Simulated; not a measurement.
Relaxed sheet of Nb2NF2 (a trial structure of the M2XT2 hcp type):

```
Nb N F
1.0
     2.95143    0.00000    0.00000
    -1.47572    2.55602    0.00000
     0.00000    0.00000   35.06824
Nb N F
2 1 2
Direct
  0.33333 0.66667 0.52307
  0.66667 0.33333 0.44647
  0.00000 0.00000 0.48477
  0.00000 0.00000 0.56486
  0.00000 0.00000 0.40468
```

Level of theory: DFT PBE+D3(BJ), scalar-relativistic, plane waves, PAW. Cutoff 420 eV; k points 15×15×1 on the computed 5-atom cell (Γ-centred); Gaussian smearing, width 0.10 eV; no spin polarisation. No periodic images along c.

Atoms relax at each strain; stress is positive in compression. Unstrained: gap none (metal or semimetal), thickness 5.617 Å.

Under strain along x (y held):

```
strain (%)  ΔE (meV/cell)  σxx (N/m)  σyy (N/m) gap thickness (Å)
        -2           22.8       4.87       1.53  none (metal or semimetal)          5.664
        +2           21.2      -4.55      -1.46  none (metal or semimetal)          5.576
        +5              ?          ?          ?                          ?              ?
```

Task: Fill in the missing row.

Result: ΔE (meV/cell): 127.9, σxx (N/m): -10.42, σyy (N/m): -3.21, gap: none (metal or semimetal), thickness (Å): 5.519.

Spin polarisation was left out, and a magnetic state may lie lower.

Wall-clock times with 5 atoms in the input, where recorded: PBE+D3(BJ) cell relaxation, 50 s; PBE+D3(BJ) relaxation (3 runs), 84 s to 2.5 min each. They ran on one thread (processor not recorded). Each time covers all that its run computed. The program was a development build.
